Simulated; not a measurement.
Method: DFT PBE, scalar-relativistic, plane waves, PAW. Settings: cutoff 420 eV, Γ-centred meshes spaced at most about 0.3 Å⁻¹, and about 0.25 Å⁻¹ or finer for metals (2π included), Gaussian smearing. Spin is collinear in cells that carry moments; the others ran without spin or lost their moments.

Temperature and zero-point effects are left out.

Two relaxed structures of H₃WCl₄:

1. (no moments)

```xyz
8
Lattice="3.9277 2.2676 3.3378 -3.9277 2.2676 3.3378 0.0000 -4.5353 3.3378" Properties=species:S:1:pos:R:3 pbc="T T T"
H     0.0000    2.8226    6.0745
H     2.4444   -1.4113    6.0745
H    -2.4444   -1.4113    6.0745
W     0.0000    0.0000    9.6003
Cl    0.0000    0.0000    7.4015
Cl   -2.2933    1.3241    4.4130
Cl    2.2933    1.3241    4.4130
Cl    0.0000   -2.6481    4.4130
```

2. (parallel moments up to 0.4 μB)

```xyz
8
Lattice="3.3740 0.0000 0.0000 -1.6870 2.9219 0.0000 0.0000 0.0000 16.3160" Properties=species:S:1:pos:R:3 pbc="T T T"
H     1.6870    0.9740    4.8366
H     1.6870    0.9740   11.4794
H     1.6870    0.9740    0.0000
W     0.0000    0.0000    0.0000
Cl    1.6870    0.9740    6.1206
Cl    1.6870    0.9740   10.1954
Cl    0.0000    1.9480    1.8508
Cl    0.0000    1.9480   14.4652
```

Question: Which would you expect to be lower, and how large is the difference?

Answer: Cell 1 is lower, by 101 meV/atom. Cell 1 has space group R3m (No. 160), 22.3 Å³/atom and no gap on its mesh; cell 2 has space group P-6m2 (No. 187), 20.1 Å³/atom and no gap. Counting Cl or H atoms around W (for each partner element, those within 1.25 times its shortest distance or 1.15 times the sum of covalent radii, where it is the nearest in units of that sum or under 1.3), cell 1 has W 7 and cell 2 has W 9. Their magnetic states differ too. In cell 1, around H lie 1 W at 1.72 Å and 2 Cl at 2.46 Å; W is surrounded by 3 H at 1.72 Å, 1 Cl at 2.20 Å and 3 Cl at 2.40 Å; around Cl on a site of symmetry 3m lies 1 W at 2.20 Å; 1 more site not described. In cell 2, H on a site of symmetry 3m is surrounded by 1 Cl at 1.28 Å; around W lie 3 H at 1.95 Å and 6 Cl at 2.69 Å; Cl on its first site has 1 H at 1.28 Å; 2 more sites not described. Both come from invented guesses. The lowest form computed isn't among them: it has space group R3 (No. 146), 25.1 Å³/atom and lies 18 meV/atom below the best shown.

Weakly bound directions are ill-defined at this level, which has no dispersion term (R3m, P-6m2), and this can change margins and order among such cells. These runs have no spin–orbit coupling, which can matter for W. In R3m an odd number of electrons in the primitive cell allows no gap without spin; a larger cell or a magnetic state could open one. With hydrogen, zero-point motion can shift such differences by 10 meV/atom or more. A magnetic state wasn't ruled out in cells without spin, among them R3m. Another magnetic order may lie lower. Cells relaxed within their symmetry can be saddle points. Some structure types and database cells were kept out of the candidates from the start, so a known form may be missing.
